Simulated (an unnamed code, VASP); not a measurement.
This is a calculation of NaCr for the unnamed code.

The input input.yaml:

```yaml
crystal:
  lattice:
    - [3.26383263, 0.0, 0.0]
    - [0.0, 3.26383263, 0.0]
    - [0.0, 0.0, 3.26383263]
  atoms:
    - { symbol: Na, position: [0.5, 0.5, 0.5] }
    - { symbol: Cr, position: [0.0, 0.0, 0.0], spin: 3.0 }
kpoints:
  mp_grid: { grid: [8, 8, 8] }
scf:
  occupations: { method: fermi_dirac, width: 0.05 }
hamiltonian:
  xc: pbe
  pseudopotentials: { kind: all_electron, lapw: { basis_error: 0.001 } }
magnetization:
  spin_polarized: true
output:
  forces: true
  stress: true
  eigenvalues: true
  populations: true
```

Potentials or basis: all-electron LAPW, scalar-relativistic.

Command:

```sh
$ dft run input.yaml --threads 2 --pin off --max-ram 6144MiB --backend cpu --events-out ev --progress --plain --runs-dir out
```

Translate it to VASP 6.6.1. Potentials or basis there: PBE PAW files Cr_pv, Na_pv, 520 eV.

As run (cutoffs and basis follow the program's own potentials, and thresholds, step limits or extra output files can differ):

The input INCAR:

```
PREC = Accurate ; ENCUT = 520
EDIFF = 1E-7 ; ISMEAR = -1
SIGMA = 0.05 ; LREAL = F
LASPH = T ; NELM = 150
ALGO = Normal ; ISIF = 2
LWAVE = F ; LCHARG = F
ISPIN = 2 ; MAGMOM = 0 3
LORBIT = 11 ; LMAXMIX = 4
GGA = PE ; NBANDS = 20
```

Contents of KPOINTS:

```
Automatic mesh
0
Gamma
  8 8 8
```

File POSCAR:

```
NaCr
1.0
    3.2638326300      0.0000000000      0.0000000000
    0.0000000000      3.2638326300      0.0000000000
    0.0000000000      0.0000000000      3.2638326300
Na Cr
1 1
Direct
    0.5000000000      0.5000000000      0.5000000000
    0.0000000000      0.0000000000      0.0000000000
```

Potentials or basis: VASP PAW PBE potentials, release 64 (Na_pv, Cr_pv).

The run is started by

```console
$ cat potpaw_PBE.64/Na_pv/POTCAR potpaw_PBE.64/Cr_pv/POTCAR > POTCAR
$ mpirun -np 1 vasp_std > vasp.out
```

Both were run:

|  | unnamed code | VASP |
| --- | --- | --- |
| Pressure | 15.4 GPa | 15.5 GPa |
| Net moment | 4.52 μB per cell | 4.52 μB per cell |

Where the unnamed code's input types no cutoff or centring, it takes its own default and a Γ-centred mesh.

The magnetic state is the one that the start led to; the real crystal's order can differ.

The cell lies far from this level's equilibrium.

Pressure is positive in compression.

Cost of the runs:

|  | unnamed code | VASP |
| --- | --- | --- |
| wall time | 5.7 s | not given |
| run on | 2 threads | 1 core |
| processor | Arm Neoverse V2 | Intel Xeon Platinum 8175M (Skylake/Cascade Lake) |
| launch command | `dft run input.yaml --threads 2 --pin off --max-ram 6144MiB --backend cpu --events-out ev --progress --plain --runs-dir out` | `mpirun -np 1 vasp_std > vasp.out` |

Each run was timed once on a shared host, so it is rough. A run may also have computed things that aren't shown. The unnamed code was a development build. These times show the scale of the cost.
